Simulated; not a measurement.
A generator proposed this cell of Be₃Zn₂Te₅.

```cif
data_structure
_symmetry_space_group_name_H-M 'P 1'
_symmetry_Int_Tables_number 1
_cell_length_a 14.3713
_cell_length_b 14.3713
_cell_length_c 14.3713
_cell_angle_alpha 164.058
_cell_angle_beta 164.058
_cell_angle_gamma 22.620
_cell_volume 223.89
loop_
_atom_site_label
_atom_site_type_symbol
_atom_site_fract_x
_atom_site_fract_y
_atom_site_fract_z
_atom_site_occupancy
Be1 Be 0.80000 0.80000 0.00000 1
Be2 Be 0.00000 0.00000 0.00000 1
Be3 Be 0.20000 0.20000 0.00000 1
Zn1 Zn 0.40000 0.40000 0.00000 1
Zn2 Zn 0.60000 0.60000 0.00000 1
Te1 Te 0.90000 0.90000 0.00000 1
Te2 Te 0.50000 0.50000 0.00000 1
Te3 Te 0.10000 0.10000 0.00000 1
Te4 Te 0.70000 0.70000 0.00000 1
Te5 Te 0.30000 0.30000 0.00000 1
```

Theory: DFT PBE, scalar-relativistic, plane waves, PAW. Cutoff 420 eV; k points 6×6×6 on the computed 10-atom cell (Γ-centred); Gaussian smearing, width 0.10 eV; no spin polarisation.

Formation energies are uncorrected and refer to the elements' standard structures at the same level.

Problem. Estimate its pressure, forces and energy as it stands.

Solution. The pressure is -2.7 GPa (the mean over three directions, positive in compression), the largest force is 0.71 eV/Å, and the energy is +0.09 eV/atom against the elements. The shortest distance is 2.82 Å.

Problem. Is it a good guess?

Solution. A good one: relaxing gains under 0.1 eV/atom (the start's value is from the coarse mesh, so the gain is rough) in 14 ionic steps and ends at +0.06 eV/atom on the finer mesh. The symmetry stays I4/mmm (No. 139). The volume per atom shrinks by 4.5 %, from 22.4 to 21.4 Å³. The shortest distance goes from 2.82 Å (Be–Te and Zn–Te) to 2.56 Å (Be–Te). Conventional cell: a = 3.922 Å, c = 27.804 Å. Be on a site of symmetry 4mm has 6 Te at 2.56–2.78 Å; Zn is surrounded by 6 Te at 2.78–2.93 Å; Te on a site of symmetry 4mm is surrounded by 1 Be at 2.67 Å, 4 Zn at 2.78 Å and 1 Be at 2.94 Å; 3 more sites not described.

The last run used a 14×14×14 mesh for its 10-atom cell and Gaussian smearing of 0.10 eV. Spin–orbit coupling, which can matter for Te, is left out. The reference form of Te is held partly by dispersion forces, which this level lacks. The relaxation can't lower the symmetry of the start, and the grade says only how near the guess is to its own end. A structure relaxed within its symmetry needn't be a true minimum. Another cell of Be3Zn2Te5 relaxed alike, in R-3m, lies 29 meV/atom lower, so this cell isn't the stable form at this level.

Wall-clock times with 10 atoms in the input, where recorded: PBE single point, 2.2 s; PBE cell relaxation (3 runs), 19 s to 5.4 min each. They ran on 4 threads of AMD EPYC 9R45 (Zen 5) or Arm Neoverse N1. Launch command: `dft run input.yaml --threads 4 --pin off --max-ram 8192MiB --backend cpu --events-out ev --progress --plain --runs-dir out`. The times give a sense of scale, and aren't a controlled comparison. The hosts were shared, and the program was a development build.
